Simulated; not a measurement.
**Lattice vibrations of TiGe at Γ at 21 GPa**

These are results of DFT PBE, scalar-relativistic, plane waves, PAW, not measurements. Plane waves to 420 eV; Γ-centred k mesh 10×10×10; Gaussian smearing of 0.01 eV. No spin polarisation. Phonons by linear response, acoustic sum rule imposed.

The cell, relaxed at 21 GPa:
```xyz
2
Lattice="0.0000 2.7097 2.7097 2.7097 0.0000 2.7097 2.7097 2.7097 0.0000" Properties=species:S:1:pos:R:3 pbc="T T T"
Ti    0.0000    0.0000    0.0000
Ge    1.3548    1.3548    1.3548
```

The cell was built by swapping an element in a database structure (itself possibly hypothetical) and relaxing; it need not be the stable form of this composition. In a metal, frequencies and elastic constants depend on the k mesh and the smearing, soft modes and shear constants most.

Optical modes at Γ; i marks an imaginary frequency:
```tsv
frequency (cm⁻¹)	degeneracy
332	3
```

All 3 optical modes at Γ are real: no displacement of atoms at fixed cell lowers the energy to second order. Strains and modes at other wave vectors aren't tested by this run.

The PBE phonon run behind this needed 18 s of wall time on one thread (processor not recorded). The program was a development build.
